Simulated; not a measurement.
**Cd3F: competing structures**

Level of theory: DFT PBE, scalar-relativistic, plane waves, PAW. All cells share a 420 eV cutoff and Γ-centred k meshes spaced at most about 0.3 Å⁻¹ (about 0.25 or finer for metals, 2π included). No spin polarisation.

Energies over the elements count from the elements' standard structures at the same level (F₂ as a molecule), with no fitted energy shifts.

Temperature and zero-point effects are left out. Larger cells and other orderings weren't all tried, so the list isn't exhaustive. The k mesh leaves some 4 meV/atom of noise in the energy of each metallic cell. In P4/mmm, Fm-3m, Pm-3m an odd number of electrons in the primitive cell allows no gap without spin; a larger cell or a magnetic state could open one.

Invented guesses were relaxed alike, and ends that match in structure were merged. ΔE counts from the first row. Coordination counts Cd atoms around F (those within 1.25 times the shortest such distance or 1.15 times the sum of covalent radii, 1.27 where that leaves under three; a plus sign parts nearer from farther groups; the shortest distance is added where it exceeds 1.18 times the sum of covalent radii). The ends were matched against large subsets of the Crystallography Open Database and the Materials Project, so a missing match doesn't prove that a structure is unreported.

| # | reached from | type and space group | atoms | Å³/atom | coordination | ΔE (meV/atom) | gap on mesh (eV) | in databases |
| --- | --- | --- | --- | --- | --- | --- | --- | --- |
| 1 | anti-AlF3 type (R-3c) | R-3c (No. 167) | 8 | 20.9 | F 6 from 2.6 Å | 0 | 0.00 | no match |
| 2 | Er3Mg type (P4/mmm) | P4/mmm (No. 123) | 4 | 19.5 | F 8 from 2.8 Å | 26 | 0.00 | no match |
| 3 | Mo3Os type (Pm-3n) | Pm-3n (No. 223) | 8 | 20.7 | F 12 from 3.1 Å | 105 | 0.00 | no match |
| 4 | anti-BiF3 (D0_3) type (Fm-3m) | BiF3 (D0_3), Fm-3m (No. 225) | 4 | 20.7 | F 8+6 from 3.0 Å | 118 | 0.00 | no match |
| 5 | Tm3In type (Pm-3m) | Pm-3m (No. 221) | 4 | 20.8 | F 12 from 3.1 Å | 119 | 0.00 | no match |

The lowest: Space group R-3c (No. 167), trigonal, a = 6.452 Å, c = 13.903 Å. Cd is surrounded by 2 F at 2.62 Å, 4 Cd at 2.99–3.10 Å and 4 Cd at 3.30 Å; F has 6 Cd at 2.62 Å. Its energy over the elements is −0.63 eV/atom. A negative formation energy is needed for stability but isn't enough: competing phases decide. An observed structure of this formula, if there is one, may be missing.

```
Cd F
1.0
     3.22606    1.86257    4.63442
    -3.22606    1.86257    4.63442
     0.00000   -3.72514    4.63442
Cd F
6 2
Cartesian
  -1.4377 -1.8626 5.7930
  2.3319 -0.3138 5.7930
  -0.8942 2.1764 5.7930
  1.4377 1.8626 8.1102
  -2.3319 0.3138 8.1102
  0.8942 -2.1764 8.1102
  0.0000 0.0000 6.9516
  0.0000 0.0000 0.0000
```

The second: Space group P4/mmm (No. 123), tetragonal, a = 3.184 Å, c = 7.699 Å. Cd on a site of symmetry 4mm is surrounded by 4 F at 2.80 Å and 9 Cd at 3.14–3.32 Å; Cd on a site of symmetry 4/mmm has 12 Cd at 3.14–3.18 Å; F has 8 Cd at 2.80 Å and 4 F at 3.18 Å. Counting Cd atoms around F, the first has F 6 from 2.6 Å and the second has F 8 from 2.8 Å. Cells relaxed within their symmetry can be saddle points.

Space group P4/mmm (No. 123). a = 3.184 Å, b = 3.184 Å, c = 7.699 Å, α = 90.00°, β = 90.00°, γ = 90.00°
```csv
atom,site,symmetry,x,y,z
Cd,2h,4mm,0.5000,0.5000,0.7843
Cd,1b,4/mmm,0.0000,0.0000,0.5000
F,1a,4/mmm,0.0000,0.0000,0.0000
```

Some structure types and database cells were kept out of the candidates from the start, so a known form may be missing.
